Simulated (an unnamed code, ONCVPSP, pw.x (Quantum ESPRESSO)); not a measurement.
## Equation-of-state test of one ONCV potential (tungsten (W))

W, optimised norm-conserving Vanderbilt (ONCV), made with ONCVPSP 4.0.1.1 (patched build) (LDA (Perdew-Wang 92), scalar-relativistic). Core [Kr] 4d10 4f14, reference 5s2 5p6 5d4 6s2. Waves: 5s+6s: rc 1.80 bohr, ncon 4, nbas 7, qcut 7.3 1/bohr, 2 projectors; 5p: rc 2.05 bohr, ncon 4, nbas 8, qcut 6.6 1/bohr, 2 projectors, debl 1 Ha; 5d: rc 2.20 bohr, ncon 4, nbas 9, qcut 7.8 1/bohr, 2 projectors, debl 3.2 Ha. Local part: polynomial inside 1.45 bohr (lpopt 1, dvloc0 0 Ha). Core correction: Teter function, fcfact 4.25, rcfact 1.65.

In the p channel the program set the typed energies aside and used -1.594, 0.250 Ha.

Crystal test: bcc W in pw.x 7.5, no spin, 15³ k-points, Fermi–Dirac smearing 0.01 Ry, cutoffs 50/200 Ry. The reference is all-electron LAPW (unnamed code) with the same functional, mesh and smearing; V0 and B0 come from Birch–Murnaghan fits to the pressures at five volumes. Errors are pseudo minus all-electron; Δ is the rms difference of the E(V) curves that follow from these fits, minima aligned, over ±6 % about the mean V0. Mesh and smearing are coarse, so the numbers serve the comparison and aren't converged zero-temperature values; the lattice is a test structure that the element need not adopt.

| V (Å³/atom) | P all-electron (GPa) | P pseudo (GPa) |
| --- | --- | --- |
| 14.659 | 18.54 | 13.91 |
| 15.044 | 8.50 | 4.29 |
| 15.430 | -0.34 | -4.20 |
| 15.816 | -8.12 | -11.65 |
| 16.201 | -14.96 | -18.20 |

All-electron: a0 = 3.136 Å (V0 = 15.41 Å³/atom), B0 = 332.7 GPa.

Pseudopotential: mean pressure error (GPa): -3.89; a0 (Å): 3.123; a0 error (%): -0.39; B0 error (%): +0.6; Δ (meV/atom): 13.3.

At the middle volume, how do free energy and pressure move when the wave cutoff is lowered (ecutrho kept at four times it)?

```json
{"cutoff (Ry)": "22", "shift of F (meV/atom)": "+3005.2", "shift of P (GPa)": "-105.35"}
{"cutoff (Ry)": "30", "shift of F (meV/atom)": "+439.3", "shift of P (GPa)": "-22.49"}
{"cutoff (Ry)": "40", "shift of F (meV/atom)": "+25.8", "shift of P (GPa)": "-2.27"}
```

The run at the middle volume (120 k-points, 8 iterations) took about 10 s on one core of a shared host (Intel(R) Xeon(R) Platinum 8488C, 96 threads, 744 GiB, load 27).
